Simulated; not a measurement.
Single points with r2SCAN, PAW, spin-restricted, at the geometries given.

Task: Which of them gave these results: no gap, pressure 0.3 GPa, largest force 0.00 eV/Å, largest positive Bader charge +1.79 e?
A.
K (500 eV, 8×8×8 mesh on the cell that ran, as a rule the primitive one, tetrahedron)
Space group R-3m:H (No. 166). a = 3.882 Å, b = 3.882 Å, c = 7.504 Å, α = 90.00°, β = 90.00°, γ = 120.00°
```csv
atom,site,symmetry,x,y,z
K,3a,-3m,0.0000,0.0000,0.0000
```
B.
TiC (500 eV, 13×13×13 mesh on the cell that ran, as a rule the primitive one, fermi-dirac 0.1 eV)
```cif
data_structure
_symmetry_space_group_name_H-M 'Fm-3m'
_symmetry_Int_Tables_number 225
_cell_length_a 4.3264
_cell_length_b 4.3264
_cell_length_c 4.3264
_cell_angle_alpha 90.000
_cell_angle_beta 90.000
_cell_angle_gamma 90.000
_cell_volume 80.98
loop_
_atom_site_label
_atom_site_type_symbol
_atom_site_symmetry_multiplicity
_atom_site_Wyckoff_symbol
_atom_site_fract_x
_atom_site_fract_y
_atom_site_fract_z
_atom_site_occupancy
Ti1 Ti 4 a 0.00000 0.00000 0.00000 1
C1 C 4 b 0.50000 0.00000 0.00000 1
```
C.
KCl (500 eV, 5×5×5 mesh on the cell that ran, as a rule the primitive one, fermi-dirac 0.1 eV)
```
K Cl
1.0
    -0.00561    3.14319    3.18198
     3.13675    0.02781    3.14856
     3.12943    3.10246    0.03513
K Cl
1 1
Direct
  0.93385 0.04227 0.00876
  0.50469 0.46618 0.48592
```

Result: B. The others gave K: no gap, 12.5 GPa; KCl: gap 6.23 eV, 1.3 GPa.

Origins: TiC, a known structure type with other elements, at an estimated volume; K, a known structure type with other elements, at an estimated volume; KCl, a known structure type with other elements, at an estimated volume. Caveats for one or more cells: empty levels are not fully converged; an odd or shifted mesh can miss the band edges, so this level's true gap may be smaller.

Cost: 3 timed runs behind this needed 5.1 to 17 s of wall time each, on one thread (processor not recorded). The program was a development build.
